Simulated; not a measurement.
# K₂TeBr₆ single point

Input file of the program:

```yaml
crystal:
  lattice:
    - [0.0, 7.397573, 0.0]
    - [7.397573, 0.0, 0.0]
    - [3.698787, 3.698787, -5.23092]
  atoms:
    - { symbol: Te, position: [0.0, 0.0, 0.0] }
    - { symbol: K, position: [0.25, 0.75, 0.5] }
    - { symbol: K, position: [0.75, 0.25, 0.5] }
    - { symbol: Br, position: [0.25, 0.25, 0.5] }
    - { symbol: Br, position: [0.75, 0.75, 0.5] }
    - { symbol: Br, position: [0.251, 0.251, 0.0] }
    - { symbol: Br, position: [0.251, 0.749, 0.0] }
    - { symbol: Br, position: [0.749, 0.749, 0.0] }
    - { symbol: Br, position: [0.749, 0.251, 0.0] }
  symmetry: { tolerance: 0.0003 }
kpoints:
  mp_grid: { grid: [5, 5, 5], shift: [0, 0, 0] }
  band_path:
    path:
      - [0.0, 0.0, 0.0]
      - [0.5, 0.5, 0.5]
      - [0.5, 0.5, 0.25]
      - [0.0, 0.5, 0.0]
      - [0.0, 0.0, 0.0]
      - [0.0, 0.0, -0.5]
      - [0.0, 0.25000439, -0.3749978]
      - [0.0, 0.74999561, 0.3749978]
      - [0.0, 0.0, 0.0]
      - [0.5, 0.5, 0.5]
      - [0.25000439, 0.74999561, 0.5]
    npoints: 6
magnetization:
  spin_polarized: false
scf:
  occupations: { method: methfessel_paxton, width: 0.074 }
  lower_state_search: "off"
  max_iter: 200
hamiltonian:
  pseudopotentials: { kind: paw }
  xc: pbe
basis:
  ecutwfc: 420
  fft_grid_basis: typed
output:
  forces: true
  stress: true
  eigenvalues: true
  bader: true
  populations: true
  elf: true
  write_potential: true
  volumetric_format: npy
  dos:
    e_range: [-12, 8]
    de: 0.05
    projected: { site_lists: { Br: [Br], K: [K], Te: [Te] } }
checkpoint:
  read: saved_state
```

The saved state is an earlier solution for the same cell, perhaps on another mesh. 

Excerpt of what it printed:

```
SCF iter   1: F=—  Δρ=2.63e-4  dr2=5.65e-4
SCF iter   2: F=—  S|Δr|=    0.00e0  Δρ=1.18e-4  dr2=5.48e-5
SCF iter   3: F=—  S|Δr|=    0.00e0  Δρ=4.33e-5  dr2=7.47e-6
SCF iter   4: F=—  S|Δr|=    0.00e0  Δρ=1.08e-5  dr2=4.39e-7
SCF iter   5: F=-26763.3565 eV  S|Δr|=    0.00e0  Δρ=1.97e-6  dr2=1.77e-8
Free energy (F): -26763.3565 eV
Harris-Foulkes:  -26763.3565 eV  (|F-HF|=2.96e-8)
Internal energy: -26763.3565 eV  (E = F + TS)
E sigma→0 (E₀):  -26763.3565 eV
Fermi energy:    4.7125 eV
--- Forces (eV/Å), atoms counted from 1 ---
  atom   1  Te     0.0000     0.0000     0.0000
  atom   2  K      0.0000     0.0000     0.0000
  atom   3  K      0.0000     0.0000     0.0000
  atom   4  Br     0.0000     0.0000     0.9181
  atom   5  Br     0.0000     0.0000    -0.9181
  atom   6  Br     0.5772     0.5772     0.0000
  atom   7  Br    -0.5772     0.5772     0.0000
  atom   8  Br    -0.5772    -0.5772     0.0000
  atom   9  Br     0.5772    -0.5772     0.0000
--- Stress (GPa, compression-positive) ---
        3.9605       0.0000       0.0000
        0.0000       3.9605       0.0000
        0.0000       0.0000       4.2157
  P = ⅓ Tr σ = 4.0455 GPa (40.455 kbar)
--- Bader charges: 9 sites ---
  site symbol  charge [e]  shift [e]
     0     Te      1.4271     0.0002
     1      K      0.8745     0.0000
     2      K      0.8745     0.0000
     3     Br     -0.5294     0.0000
     4     Br     -0.5294     0.0000
     5     Br     -0.5293     0.0000
     6     Br     -0.5293     0.0000
     7     Br     -0.5293     0.0000
     8     Br     -0.5293     0.0000
```

Origin: a known structure type with other elements, at an estimated volume, so it need not be a known compound.

The run behind this (9 atoms in its input) needed 96 s of wall time on one thread (processor not recorded). The program was a development build.
